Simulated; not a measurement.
# 6 guesses for ZrBrF₂ and where they end

Theory: DFT PBE, scalar-relativistic, plane waves, PAW. Settings: cutoff 420 eV, Γ-centred meshes spaced at most about 0.3 Å⁻¹, and about 0.25 Å⁻¹ or finer for metals (2π included), Gaussian smearing. Collinear spin in cells that started with moments and kept them past the coarse steps, no spin elsewhere.

Each guess was relaxed in cell and atoms at zero pressure, within the symmetry of its start. These are static total energies at zero pressure. Coordination counts Br or F atoms around Zr (for each partner element, those within 1.25 times its shortest distance or 1.15 times the sum of covalent radii, where it is the nearest in units of that sum or under 1.3; a plus sign parts groups by distance over the sum of covalent radii).

| guess | made from | start group | V start (Å³/atom) | end group | V end (Å³/atom) | coordination at the end | gap on mesh (eV) | largest moment (μB) | E over the lowest end (meV/atom) |
| --- | --- | --- | --- | --- | --- | --- | --- | --- | --- |
| 1 | random cell | Cmmm | 20.2 | Cmmm | 27.2 | Zr 4 | 0 | - | 0 |
| 2 | HoAgSn2 type | P4/mmm | 17.0 | P4/mmm | 14.7 | Zr 4+8 | 0 | - | 669 |
| 3 | TaPbSe2 type | P-6m2 | 17.5 | ? | ? | ? | ? | ? | ? |
| 4 | random cell | Pmmm | 18.5 | Pmmm | 25.2 | Zr 2+4 | 0 | 0.4 | 772 |
| 5 | MgGeP2 type | P-4m2 | 21.4 | P4/mmm | 21.0 | Zr 4+8 | 0 | 0.4 | 48 |
| 6 | SmEuS2 type | P4/mmm | 16.7 | P4/mmm | 17.3 | Zr 2+12 | 0 | - | 1144 |

Guess 3 as it starts:

```cif
data_structure
_symmetry_space_group_name_H-M 'P 1'
_symmetry_Int_Tables_number 1
_cell_length_a 3.0993
_cell_length_b 3.0993
_cell_length_c 8.4110
_cell_angle_alpha 90.000
_cell_angle_beta 90.000
_cell_angle_gamma 120.000
_cell_volume 69.97
loop_
_atom_site_label
_atom_site_type_symbol
_atom_site_fract_x
_atom_site_fract_y
_atom_site_fract_z
_atom_site_occupancy
Zr1 Zr 0.66667 0.33333 0.00000 1
Br1 Br 0.00000 0.00000 0.50000 1
F1 F 0.66667 0.33333 0.32474 1
F2 F 0.66667 0.33333 0.67526 1
```

Problem. Predict the end of this guess and its energy over the lowest end.

Solution. It ends in space group P-6m2 (No. 187), with a = 3.249 Å, c = 11.112 Å, 25.4 Å³/atom and no gap, without spin. It lies 0.65 eV/atom over the lowest end, above guess 5 and below guess 2. Counting Br or F atoms around Zr, this end has Zr 2 and the lowest (guess 1) has Zr 4.

```
CELL_PARAMETERS angstrom
3.24930 0.00000 0.00000
-1.62465 2.81398 0.00000
0.00000 0.00000 11.11156
ATOMIC_POSITIONS crystal
Zr 0.66667 0.33333 0.00000
Br 0.00000 0.00000 0.50000
F 0.66667 0.33333 0.17268
F 0.66667 0.33333 0.82732
```

The zero of energy is the elements' standard structures at the same level (F₂ as a molecule); no fitted shifts are applied. The references include crystalline Br.

Problem. Is the lowest end bound against the elements?

Solution. Yes: its formation energy is −2.28 eV/atom. It lies below the elements, which doesn't yet make it stable against other compounds or structures.

Weakly bound directions are ill-defined at this level, which has no dispersion term (Cmmm, P4/mmm at 21.0 Å³/atom, P-6m2, Pmmm), and this can change margins and order among such cells. In Cmmm, P-6m2, P4/mmm at 14.7 Å³/atom, P4/mmm at 17.3 Å³/atom an odd number of electrons in the primitive cell allows no gap without spin; a larger cell or a magnetic state could open one. The reference form of Br is held partly by dispersion forces, which this level lacks. The magnetic state reached may not be the lowest. Cells relaxed within their symmetry can be saddle points. A lower structure may well exist outside this small set. Some candidate types were left out of the draw beforehand, so a known form may be missing.

Run times: 6 of the runs behind this (PBE cell relaxation; inputs of 4 atoms) took 57 s to 13 min of wall time each (median 8 min), on one thread of Arm Neoverse N1. Launch command: `dft run input.yaml --threads 1 --pin off --max-ram 2560MiB --backend cpu --events-out ev --progress --plain --runs-dir out`. The hosts were shared with other jobs. The program was a development build.
